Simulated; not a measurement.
Mo₃W under compression: one row to predict

The structure comes from a proposed guess, relaxed at this level; another structure or a mixture of phases may lie lower.

Computed with an electronic-structure code, DFT PBE, scalar-relativistic, plane waves, PAW. Cutoff 420 eV, Γ-centred 12×12×6 mesh (4-atom cell), Gaussian smearing of 0.10 eV, no spin polarisation.

```cif
data_structure
_symmetry_space_group_name_H-M 'P 1'
_symmetry_Int_Tables_number 1
_cell_length_a 3.1657
_cell_length_b 3.1657
_cell_length_c 6.3323
_cell_angle_alpha 90.000
_cell_angle_beta 90.000
_cell_angle_gamma 90.000
_cell_volume 63.46
loop_
_atom_site_label
_atom_site_type_symbol
_atom_site_fract_x
_atom_site_fract_y
_atom_site_fract_z
_atom_site_occupancy
Mo1 Mo 0.50000 0.50000 0.74939 1
Mo2 Mo 0.00000 0.00000 0.50000 1
Mo3 Mo 0.50000 0.50000 0.25061 1
W1 W 0.00000 0.00000 0.00000 1
```

The cell was set to several volumes, with shape and atoms relaxed at each where symmetry leaves them free. Pressure is positive in compression, and energies count from the lowest row. No row has a gap on its mesh.

```tsv
row	V (Å³/atom)	P (GPa)	ΔE (meV/atom)
1	13.961	45.72	243.1
2	14.437	?	?
3	14.913	19.25	53.9
4	15.389	8.84	12.7
5	15.865	0.00	0.0
6	16.341	-7.50	11.5
7	16.816	-13.90	43.6
8	17.451	-20.99	113.1
```

Question: Find B = −V·ΔP/ΔV from rows 4 and 6 and from rows 1 and 3, and from the two its slope B′ and its value B0 at zero pressure.

Answer: Rows 4 and 6 give −(15.389 + 16.341)/2 × (-7.50 − (8.84))/(16.341 − 15.389) = 272.3 GPa at a mean pressure of 0.67 GPa. Rows 1 and 3 give −(13.961 + 14.913)/2 × (19.25 − (45.72))/(14.913 − 13.961) = 401.4 GPa at a mean pressure of 32.48 GPa. So B′ = (401.4 − 272.3)/(32.48 − (0.67)) = 4.06 and B0 = 272.3 − 4.06 × (0.67) = 269.6 GPa. A third-order Birch–Murnaghan fit to all the energies gives B0 = 271.1 GPa and B′ = 4.4.

Question: Estimate the pressure and energy of row 2.

Answer: From row 5, V0 = 15.865 × (1 + (0.00)/269.6) = 15.865 Å³/atom. Murnaghan's form P = (B0/B′)·[(V0/V)^B′ − 1] gives (269.6/4.06) × [(15.865/14.437)^4.06 − 1] = 30.98 GPa; the computed pressure is 31.46 GPa, so the estimate is off by -0.48 GPa. The work of compression from row 3, with the mean of the two pressures, gives ΔE = 53.9 + (30.98 + 19.25)/2 × (14.913 − 14.437)/160.2 × 1000 = 128.5 meV/atom (1 eV/Å³ = 160.2 GPa); the computed value is 128.8 meV/atom.

These runs have no spin–orbit coupling, which can matter for W. All volumes keep the k mesh of the relaxed cell. A later test with randomly moved atoms came back to the same energy, though modes that don't fit the test's cell weren't probed.

Wall time of the runs with 4 atoms in the input, where recorded: PBE cell relaxation (2 runs), 11 to 51 s each; PBE fixed-volume relaxation (7 runs), 46 to 56 s each. They ran on one thread of Arm Neoverse V2. Launch command: `dft run input.yaml --threads 1 --pin off --max-ram 2560MiB --backend cpu --events-out ev --progress --plain --runs-dir out`. This isn't a like-for-like benchmark. The hosts were shared, and the program was a development build.
